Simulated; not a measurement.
What a trial cell of Ir relaxes into

Method: DFT r2SCAN, scalar-relativistic, plane waves, PAW. Cutoff 500 eV, Γ-centred k mesh, Gaussian smearing, no spin polarisation in the final step.

Ir was placed on the alpha-mercury structure type (R-3m, No. 166), at a guessed volume.

```
Ir
1.0
     1.45463    0.83983    1.87840
    -1.45463    0.83983    1.87840
     0.00000   -1.67966    1.87840
Ir
1
Direct
  0.00000 0.00000 0.00000
```

Steps on the 9×9×9 mesh (1 atom). 8 of 9 steps are shown, and the free energy counts from the last. Trial steps that were taken back and renewals of the plane-wave basis can be among the rows.

```tsv
step	ΔF (meV/atom)	V (Å³/atom)	P (GPa)
1	929.0	13.77	40.10
2	548.5	14.40	11.38
3	229.2	14.34	2.95
4	29.4	14.05	4.60
5	2.4	14.18	0.05
6	1.2	14.18	0.01
7	0.0	14.18	0.03
9	0.0	14.18	0.00
```

A final relaxation ran on a 24×24×24 mesh. The relaxed crystal, Fm-3m (No. 225):

Space group Fm-3m (No. 225). a = 3.844 Å, b = 3.844 Å, c = 3.844 Å, α = 90.00°, β = 90.00°, γ = 90.00°
```json
{"atom": "Ir", "site": "4a", "symmetry": "m-3m", "x": "0.0000", "y": "0.0000", "z": "0.0000"}
```

For Ir, the volume per atom is 14.20 Å³, the density is 22.47 g/cm³ and the gap on the 24×24×24 mesh is 0 eV (a metal).

The final run used a 24×24×24 mesh on its 1-atom cell and 0.10 eV smearing. Spin–orbit coupling is left out.

A structure relaxed within its symmetry needn't be a true minimum.

Wall-clock times: r2SCAN single point, 1.9 s; r2SCAN cell relaxation (2 runs), 20 to 31 s each. They ran on one thread (processor not recorded). This isn't a like-for-like benchmark. The program was a development build.
